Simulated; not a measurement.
**CdI2: computed DOS**

```
CELL_PARAMETERS angstrom
0.00000 3.82583 3.82583
3.82583 0.00000 3.82583
3.82583 3.82583 0.00000
ATOMIC_POSITIONS crystal
Cd 0.00000 0.00000 0.00000
I 0.25000 0.25000 0.25000
I 0.75000 0.75000 0.75000
```

The cell was built from the fluorite type and relaxed in the same program, and has space group Fm-3m; it needn't be a known or the stable phase.

No spin–orbit coupling, which matters for the heavy atoms here.

All numbers below come from DFT, PBE, all-electron LAPW, scalar-relativistic.

The runs use a Γ-centred 11×11×11 k mesh, Fermi–Dirac smearing of 0.08 eV, basis error target 1 meV/atom, no spin polarisation.

States per eV and cell, averaged over 0.6 eV, from -12.4 to 5.4 eV, with energies (bin centres) from the Fermi level; empty bins are left out. The partial columns, the largest 4 alone, are projections on Löwdin-orthogonalised atomic shells (those that the program's projection atoms carry: the occupied ones and, for some elements, an empty d or f shell; other empty shells have no column), summed over atoms of an element. Weights on diffuse s and p shells depend on that basis and aren't pure angular character.

```tsv
E (eV)	total	I 5p	Cd 4d	I 5s	Cd 5s
-12.2	4.63	0.05	0.05	4.43	0.08
-11.6	1.56	0.01	0.03	1.51	0.00
-8.6	16.67	0.12	16.47	0.08	0.00
-5.0	0.36	0.23	0.00	0.00	0.13
-4.4	1.60	0.99	0.00	0.03	0.56
-3.8	1.46	1.08	0.00	0.04	0.32
-3.2	3.17	2.96	0.02	0.03	0.10
-2.6	3.45	3.24	0.03	0.03	0.08
-2.0	2.32	2.17	0.02	0.02	0.05
-1.4	2.77	2.65	0.02	0.01	0.03
-0.8	3.49	3.40	0.02	0.01	0.02
-0.2	1.44	1.40	0.00	0.00	0.02
0.4	0.63	0.25	0.00	0.01	0.34
1.0	2.36	0.96	0.00	0.01	1.27
1.6	0.30	0.13	0.00	0.00	0.15
2.8	0.01	0.00	0.00	0.00	0.00
3.4	0.82	0.02	0.00	0.00	0.01
4.0	1.47	0.03	0.00	0.00	0.01
4.6	2.64	0.06	0.00	0.00	0.01
5.2	3.03	0.07	0.00	0.00	0.01
```

Problem. Where is the centre of the filled Cd 4d states between -14 eV and the top of the filled states?

Solution. -8.46 eV from the Fermi level.

Timing: the run behind this (3 atoms in its input) needed 45 s of wall time on one thread (processor not recorded). The program was a development build.
